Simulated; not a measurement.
# CdWO4: a short molecular-dynamics run, part 2 of 2

Aim: set CdWO4 (a slab, 12 atoms, not relaxed) in motion for 40 steps of 1 fs at constant energy, with velocities drawn for 900 K, and see how temperature, energy and positions respond.

DFT PBE, plane waves, PAW, scalar-relativistic, no spin polarisation.

**4. What the atoms did**

The trajectory, every 3 steps (energies from step 0); msd is the mean square displacement from the start, the centre of mass held:

| time (fs) | T (K) | potential energy change (meV/atom) | total energy change (meV/atom) | msd O (Å²) | msd W (Å²) | msd Cd (Å²) |
| --- | --- | --- | --- | --- | --- | --- |
| 0.0 | 900 | 0.0 | 0.00 | 0.000 | 0.000 | 0.000 |
| 3.0 | 1043 | -16.9 | 0.01 | 0.001 | 0.000 | 0.000 |
| 6.0 | 1485 | -69.3 | 0.03 | 0.004 | 0.001 | 0.001 |
| 9.0 | 2249 | -159.9 | 0.02 | 0.011 | 0.002 | 0.002 |
| 12.0 | 3309 | -285.6 | -0.21 | 0.026 | 0.005 | 0.003 |
| 15.0 | 4397 | -415.4 | -1.08 | 0.052 | 0.010 | 0.005 |
| 18.0 | 4674 | -449.3 | -2.21 | 0.091 | 0.016 | 0.007 |
| 21.0 | 3630 | -323.6 | -0.08 | 0.138 | 0.024 | 0.010 |
| 24.0 | 3563 | -315.2 | 0.24 | 0.174 | 0.032 | 0.013 |
| 27.0 | 4963 | -482.9 | -1.49 | 0.198 | 0.039 | 0.017 |
| 30.0 | 5846 | -587.7 | -1.65 | 0.224 | 0.046 | 0.022 |
| 33.0 | 5621 | -560.3 | -0.95 | 0.266 | 0.054 | 0.028 |
| 36.0 | 4802 | -462.7 | -0.32 | 0.323 | 0.063 | 0.035 |
| 39.0 | 4031 | -371.0 | -0.05 | 0.389 | 0.074 | 0.043 |
| 40.0 | 3850 | -349.6 | -0.01 | 0.411 | 0.078 | 0.046 |

time (fs), T (K) and a bar:
```
      0.0        900 
      2.0        963 
      3.0       1043 #
      5.0       1303 ##
      7.0       1704 #####
      9.0       2249 ########
     10.0       2575 ##########
     12.0       3309 ###############
     14.0       4069 ###################
     16.0       4637 #######################
     17.0       4742 #######################
     19.0       4422 #####################
     21.0       3630 ################
     23.0       3330 ###############
     24.0       3563 ################
     26.0       4477 ######################
     28.0       5376 ###########################
     30.0       5846 ##############################
     31.0       5882 ##############################
     33.0       5621 ############################
     35.0       5096 #########################
     37.0       4517 ######################
     38.0       4256 ####################
     40.0       3850 ##################
```

**5. Frames from the trajectory**

Extended XYZ, with forces in eV/Å:

```xyz
12
Lattice="5.039 0.000 0.000 -0.265 7.975 0.000 0.000 0.000 11.002" Properties=species:S:1:pos:R:3:forces:R:3 pbc="T T T" time_fs=5.0 T=1303 dE=-0.5728
W    -0.011    1.506    3.544    3.727    4.107   -5.115
W    -0.046    1.494    0.109   -3.301   -6.240    5.938
Cd    2.313    7.233    1.996   -0.422   -2.266    0.390
Cd    2.445    3.713    1.523   -0.982    1.964    1.014
O     0.822    3.515    3.248   -1.383   -4.015    0.870
O     4.073    2.140    1.629    0.225    0.275   -1.126
O     3.861    7.520    0.348    2.475    5.661   -1.771
O     0.862    0.873    1.975    0.631    0.445   -0.147
O     1.089    5.754    0.762    0.956   -0.625    0.493
O     3.873    0.246    3.638   -1.593   -0.258    0.900
O     3.659    5.137    2.756   -0.738    0.261   -0.555
O     1.114    6.165    3.901    0.405    0.691   -0.891
12
Lattice="5.039 0.000 0.000 -0.265 7.975 0.000 0.000 0.000 11.002" Properties=species:S:1:pos:R:3:forces:R:3 pbc="T T T" time_fs=10.0 T=2575 dE=-2.3817
W    -0.016    1.534    3.529    3.754    4.300   -5.032
W    -0.063    1.475    0.129   -2.911   -6.628    5.625
Cd    2.331    7.213    2.005   -0.427   -2.207    0.512
Cd    2.457    3.708    1.515   -1.072    2.020    0.866
O     0.761    3.464    3.283   -1.389   -4.211    1.041
O     4.100    2.178    1.645   -0.304    0.321   -0.759
O     3.935    7.622    0.349    2.181    5.753   -2.084
O     0.824    0.874    1.950    1.085    0.301   -0.182
O     1.155    5.705    0.759    1.004   -0.730    0.508
O     3.843    0.283    3.677   -1.589   -0.129    0.799
O     3.654    5.117    2.707   -0.713    0.476   -0.446
O     1.122    6.173    3.829    0.380    0.734   -0.847
12
Lattice="5.039 0.000 0.000 -0.265 7.975 0.000 0.000 0.000 11.002" Properties=species:S:1:pos:R:3:forces:R:3 pbc="T T T" time_fs=15.0 T=4397 dE=-4.9848
W    -0.016    1.568    3.506    3.079    2.842   -4.675
W    -0.084    1.448    0.157   -0.829   -3.205    4.061
Cd    2.349    7.189    2.016   -0.400   -2.115    0.781
Cd    2.466    3.708    1.509   -1.064    2.033    0.561
O     0.679    3.350    3.333   -1.129   -3.328    1.341
O     4.123    2.220    1.650   -0.867    0.309   -0.131
O     4.039    7.807    0.318    0.319    1.997   -2.041
O     0.802    0.880    1.924    1.414    0.238    0.122
O     1.235    5.644    0.765    0.996   -0.800    0.459
O     3.790    0.320    3.729   -1.138    0.580    0.544
O     3.638    5.104    2.652   -0.630    0.784   -0.297
O     1.135    6.193    3.745    0.248    0.665   -0.725
12
Lattice="5.039 0.000 0.000 -0.265 7.975 0.000 0.000 0.000 11.002" Properties=species:S:1:pos:R:3:forces:R:3 pbc="T T T" time_fs=20.0 T=4035 dE=-4.4725
W    -0.012    1.604    3.477    0.464   -4.241   -3.982
W    -0.105    1.418    0.189    7.163   16.034    0.773
Cd    2.366    7.160    2.028   -0.293   -1.915    1.033
Cd    2.473    3.712    1.504   -0.931    1.917    0.044
O     0.583    3.192    3.404    0.863    3.142    1.593
O     4.132    2.267    1.653   -1.259    0.115    0.748
O     4.141    8.000    0.259   -7.164  -17.200   -0.922
O     0.801    0.889    1.899    1.480    0.182    0.562
O     1.331    5.572    0.777    0.816   -0.769    0.291
O     3.719    0.365    3.788   -0.769    1.297    0.348
O     3.613    5.103    2.592   -0.353    1.005   -0.048
O     1.152    6.222    3.650   -0.016    0.432   -0.439
12
Lattice="5.039 0.000 0.000 -0.265 7.975 0.000 0.000 0.000 11.002" Properties=species:S:1:pos:R:3:forces:R:3 pbc="T T T" time_fs=25.0 T=3980 dE=-4.3863
W    -0.009    1.635    3.443   -4.080  -16.226   -3.809
W    -0.118    1.407    0.223    6.343   14.304    0.959
Cd    2.383    7.127    2.042    0.202   -1.427    0.711
Cd    2.479    3.720    1.499   -0.869    1.554   -0.439
O     0.503    3.091    3.499    4.338   14.382    2.633
O     4.124    2.316    1.666   -0.907   -0.365    0.794
O     4.146    7.962    0.182   -6.068  -15.041   -1.587
O     0.821    0.901    1.882    1.099    0.231    0.164
O     1.438    5.488    0.793    0.402   -0.691    0.039
O     3.637    0.429    3.853   -0.081    2.024    0.201
O     3.583    5.118    2.531    0.098    1.095    0.268
O     1.168    6.258    3.549   -0.476    0.159    0.067
12
Lattice="5.039 0.000 0.000 -0.265 7.975 0.000 0.000 0.000 11.002" Properties=species:S:1:pos:R:3:forces:R:3 pbc="T T T" time_fs=30.0 T=5846 dE=-7.0521
W    -0.009    1.647    3.405   -3.630   -8.790   -2.190
W    -0.122    1.413    0.259   -0.484   -3.552    0.683
Cd    2.399    7.091    2.057    1.024   -0.749   -0.321
Cd    2.482    3.731    1.493   -0.716    0.663   -0.425
O     0.478    3.177    3.633    1.676    5.982    2.471
O     4.102    2.359    1.691   -0.073   -0.874    0.232
O     4.065    7.713    0.085    0.532    3.232   -0.270
O     0.858    0.917    1.867    0.636    0.283   -0.549
O     1.552    5.394    0.810   -0.288   -0.163   -0.373
O     3.556    0.524    3.920    1.969    2.860   -0.516
O     3.555    5.148    2.474    0.554    1.073    0.474
O     1.177    6.296    3.449   -1.200    0.034    0.783
12
Lattice="5.039 0.000 0.000 -0.265 7.975 0.000 0.000 0.000 11.002" Properties=species:S:1:pos:R:3:forces:R:3 pbc="T T T" time_fs=35.0 T=5096 dE=-5.9716
W    -0.015    1.647    3.363   -2.859    1.484    1.293
W    -0.127    1.416    0.295   -1.937   -6.759    0.475
Cd    2.419    7.054    2.072    1.789    0.018   -1.504
Cd    2.484    3.744    1.486    0.157   -1.158    0.304
O     0.480    3.354    3.801   -0.962   -4.386   -0.119
O     4.079    2.389    1.719    0.263   -0.830   -0.007
O     3.984    7.494   -0.017    1.668    6.518    0.836
O     0.906    0.936    1.844    0.835    0.022   -0.871
O     1.660    5.299    0.821   -1.416    1.429   -1.260
O     3.504    0.662    3.980    3.582    2.827   -1.285
O     3.535    5.195    2.425    0.950    0.795    0.553
O     1.168    6.335    3.361   -2.069    0.040    1.586
12
Lattice="5.039 0.000 0.000 -0.265 7.975 0.000 0.000 0.000 11.002" Properties=species:S:1:pos:R:3:forces:R:3 pbc="T T T" time_fs=40.0 T=3850 dE=-4.1952
W    -0.024    1.648    3.323   -2.839    4.692    2.885
W    -0.135    1.411    0.332   -2.066   -6.877    0.863
Cd    2.441    7.016    2.083    1.930    0.723   -2.128
Cd    2.486    3.754    1.480    1.460   -3.527    1.519
O     0.470    3.474    3.969   -1.266   -6.825   -1.761
O     4.059    2.408    1.747    0.150   -0.419   -0.274
O     3.928    7.369   -0.107    1.689    6.531    1.324
O     0.967    0.956    1.808    1.301   -0.273   -1.033
O     1.747    5.227    0.812   -2.742    3.773   -2.497
O     3.504    0.840    4.020    3.624    1.835   -1.417
O     3.529    5.253    2.383    1.342    0.225    0.581
O     1.127    6.375    3.296   -2.583    0.141    1.937
```

**6. What came out**

This closing draws on all 2 parts.

```
                             quantity                             value
                               length                  40 steps of 1 fs
     temperature, first and last step                    900 and 3850 K
             temperature, second half  mean 4641 K, from 3330 to 5882 K
        potential energy, second half      -444 meV/atom from the start
   largest change of the total energy                     2.21 meV/atom
mean square displacement, second half     O 0.245, W 0.047, Cd 0.024 Å²
```

The temperature starts at 900 K and averages 4641 K in the second half, where it ranges from 3330 to 5882 K; the start was no minimum (force components up to 6.0 eV/Å), and the potential energy that it sheds (444 meV/atom) turns into motion. The total energy strays from its start by at most 2.21 meV/atom, 0.5 % of the mean kinetic energy, which is good for a step of 1 fs. The farthest move is 0.91 Å against a mean nearest distance of 2.2 Å: a large displacement, and the run is too short to tell whether atoms leave their places. Averages from a run of 40 fs with 12 atoms are rough.

The run behind this (12 atoms in its input) took 2.8 min of wall time on 2 threads (processor not recorded). Command: `dft run input.yaml --threads 2 --pin off --max-ram 2560MiB --backend cpu --events-out ev --progress --plain --runs-dir out`. The program was a development build.
